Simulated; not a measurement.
# Zn3N2: the cost of one run

Program: an electronic-structure code. Level of theory: DFT PBE, scalar-relativistic, plane waves, PAW. These are calculated values, not measurements.

## 1. The starting structure

Symmetry: P4/mmm, No. 123, tetragonal system. The conventional cell has a = 3.771 Å, b = 3.771 Å, c = 4.455 Å, α = 90.00°, β = 90.00°, γ = 90.00°. Zn (site symmetry mmm) has 4 N at 1.89 Å as nearest neighbours. Around Zn (site symmetry 4/mmm) lie 2 N at 2.23 Å. Around N (site symmetry 4/mmm) lie 4 Zn at 1.89 Å. N (site symmetry 4/mmm) has 6 Zn at 1.89 to 2.23 Å as nearest neighbours.

Coordinates:

```
Zn N
1.0
     3.77150    0.00000    0.00000
     0.00000    3.77150    0.00000
     0.00000    0.00000    4.45487
Zn N
3 2
Direct
  0.50000 0.00000 0.50000
  0.00000 0.50000 0.50000
  0.50000 0.50000 0.00000
  0.00000 0.00000 0.50000
  0.50000 0.50000 0.50000
```

Recipe of the guess: random cell by space group and Wyckoff sites (P4/mmm, No. 123). Its size is a rough estimate.

## 2. The guess as it stands, on a coarse mesh

input.yaml

```yaml
crystal:
  lattice:
    - [3.7714965, 0.0, 0.0]
    - [0.0, 3.7714965, 0.0]
    - [0.0, 0.0, 4.45486515]
  atoms:
    - { symbol: Zn, position: [0.5, 0.0, 0.5] }
    - { symbol: Zn, position: [0.0, 0.5, 0.5] }
    - { symbol: Zn, position: [0.5, 0.5, 0.0] }
    - { symbol: "N", position: [0.0, 0.0, 0.5] }
    - { symbol: "N", position: [0.5, 0.5, 0.5] }
basis:
  ecutwfc: 420
kpoints:
  mp_grid: { grid: [4, 4, 4] }
hamiltonian:
  xc: pbe
scf:
  occupations: { method: gaussian, width: 0.1 }
  lower_state_search: "off"
output:
  forces: true
  stress: true
  eigenvalues: true
```

Run with:

```sh
$ dft run input.yaml --threads 1 --pin off --max-ram 2560MiB --backend cpu --events-out ev --progress --plain --runs-dir out
```

**Question.** How long does this run take on 1 thread of Arm Neoverse V1, shared host, and how much memory does it need?

About 2.7 s, with a peak of 0.32 GiB.
